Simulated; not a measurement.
Eigenvalues along a path: Ti2S (1T layer)

```yaml
crystal:
  lattice:
    - [3.23586, 0.00000, 0.00000]
    - [-1.61793, 2.80234, 0.00000]
    - [0.00000, 0.00000, 18.48290]
  atoms:
    - { symbol: S, position: [0.00000, 0.00000, 0.50000] }
    - { symbol: Ti, position: [0.33333, 0.66667, 0.56717] }
    - { symbol: Ti, position: [0.66667, 0.33333, 0.43283] }
```

The layer was relaxed from a prototype, whose stability wasn't tested.

Computed with an electronic-structure code; functional PBEsol, scalar-relativistic. Settings: a Γ-centred 15×15×1 k mesh, Fermi–Dirac smearing of 0.03 eV, no spin polarisation. Methods: LAPW: all electrons, basis error target 1 meV/atom.

This run: both vectors of the relaxed plane scaled by 0.97.

Path points, in fractions of the reciprocal vectors: Γ (0.000, 0.000, 0.000), M (0.500, 0.000, 0.000), K (0.333, 0.333, 0.000). Levels in eV from the Fermi level; bands 19 to 28, counted from the lowest band of the run. The gap is zero.

```
# k(1/Å) point b19 b20 b21 b22 b23 b24 b25 b26 b27 b28
0.000 Γ -15.71 -7.17 -4.71 -4.71 -1.41 -0.31 -0.31 -0.21 -0.20 0.30
0.280 - -15.57 -6.93 -5.28 -4.77 -1.29 -0.75 -0.46 -0.08 0.13 0.39
0.561 - -15.20 -6.41 -6.31 -4.92 -1.67 -0.78 -0.64 0.45 0.79 0.85
0.841 - -14.80 -7.31 -5.80 -5.07 -2.28 -0.27 -0.21 0.97 1.31 1.61
1.121 M -14.62 -7.67 -5.60 -5.14 -2.51 0.10 0.24 1.18 1.61 1.73
1.283 - -14.60 -7.60 -5.58 -5.35 -2.29 0.03 0.17 1.00 1.62 1.73
1.445 - -14.56 -7.42 -5.83 -5.53 -1.75 -0.15 -0.03 0.83 1.57 1.70
1.606 - -14.51 -7.15 -6.36 -5.48 -1.09 -0.36 -0.24 0.76 1.46 1.56
1.768 K -14.48 -6.81 -6.81 -5.45 -0.55 -0.49 -0.49 0.75 1.42 1.42
2.092 - -14.63 -7.12 -6.02 -5.60 -1.21 -0.78 -0.23 0.60 1.44 1.73
2.416 - -15.06 -6.54 -6.14 -5.27 -1.40 -1.02 -0.22 -0.14 0.94 1.27
2.739 - -15.52 -6.85 -5.41 -4.82 -1.25 -0.80 -0.52 -0.13 0.26 0.42
3.063 Γ -15.71 -7.17 -4.71 -4.71 -1.41 -0.31 -0.31 -0.21 -0.20 0.30
```

Cost: the run behind this (3 atoms in its input) needed 40 s (wall time) on one thread of Intel Xeon 6975P-C (Granite Rapids), with a peak memory of 0.54 GiB. Command: `dft run input.yaml --threads 1 --pin off --max-ram 3584MiB --backend cpu --events-out ev --progress --plain --runs-dir out`. The host was shared with other jobs. The program was a development build.
